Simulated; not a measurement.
# Sn₂C: a bulk modulus from differences

The cell was found from a proposed guess, not taken from experiment.

Level of theory: DFT PBE, scalar-relativistic, plane waves, PAW. Plane waves to 420 eV, a 12×12×4 mesh through Γ for the 6-atom cell and 0.10 eV Gaussian smearing; no spin polarisation.

```
Sn C
1.0
     3.48840    0.00000    0.00000
    -1.74420    3.02104    0.00000
     0.00000    0.00000   11.88582
Sn C
4 2
Direct
  0.33333 0.66667 0.15562
  0.66667 0.33333 0.84438
  0.66667 0.33333 0.38143
  0.33333 0.66667 0.61857
  0.00000 0.00000 0.05802
  0.00000 0.00000 0.94198
```

The cell was set to several volumes, with shape and atoms relaxed at each where symmetry leaves them free. Pressure is positive in compression, and energies count from the lowest row. No row has a gap on its mesh.

```
row  V (Å³/atom)  P (GPa)  ΔE (meV/atom)
  1       18.371    10.14           69.6
  2       18.998        ?              ?
  3       19.624     4.14           15.2
  4       20.250     1.87            3.5
  5       20.877    -0.01            0.0
  6       21.503    -1.46            3.1
  7       22.129    -2.64           11.3
```

Question: Find B = −V·ΔP/ΔV from rows 4 and 6 and from rows 1 and 3, and from the two its slope B′ and its value B0 at zero pressure.

Answer: Rows 4 and 6 give −(20.250 + 21.503)/2 × (-1.46 − (1.87))/(21.503 − 20.250) = 55.5 GPa at a mean pressure of 0.21 GPa. Rows 1 and 3 give −(18.371 + 19.624)/2 × (4.14 − (10.14))/(19.624 − 18.371) = 91.0 GPa at a mean pressure of 7.14 GPa. So B′ = (91.0 − 55.5)/(7.14 − (0.21)) = 5.12 and B0 = 55.5 − 5.12 × (0.21) = 54.4 GPa. A third-order Birch–Murnaghan fit to all the energies gives B0 = 55.8 GPa and B′ = 5.6.

Question: Estimate the pressure and energy of row 2.

Answer: From row 5, V0 = 20.877 × (1 + (-0.01)/54.4) = 20.873 Å³/atom. Murnaghan's form P = (B0/B′)·[(V0/V)^B′ − 1] gives (54.4/5.12) × [(20.873/18.998)^5.12 − 1] = 6.58 GPa; the computed pressure is 6.87 GPa, so the estimate is off by -0.29 GPa. The work of compression from row 3, with the mean of the two pressures, gives ΔE = 15.2 + (6.58 + 4.14)/2 × (19.624 − 18.998)/160.2 × 1000 = 36.1 meV/atom (1 eV/Å³ = 160.2 GPa); the computed value is 36.6 meV/atom.

All volumes keep the k mesh of the relaxed cell. With its atoms moved at random it went lower on a coarse mesh, which no converged run confirmed.

Wall-clock times with 6 atoms in the input, where recorded: PBE cell relaxation (2 runs), 37 s to 2.8 min each; PBE fixed-volume relaxation (6 runs), 2.2 to 2.7 min each. They ran on one thread of Intel Xeon Platinum 8259CL (Skylake/Cascade Lake). Launch command: `dft run input.yaml --threads 1 --pin off --max-ram 2560MiB --backend cpu --events-out ev --progress --plain --runs-dir out`. This isn't a like-for-like benchmark. The hosts were shared, and the program was a development build.
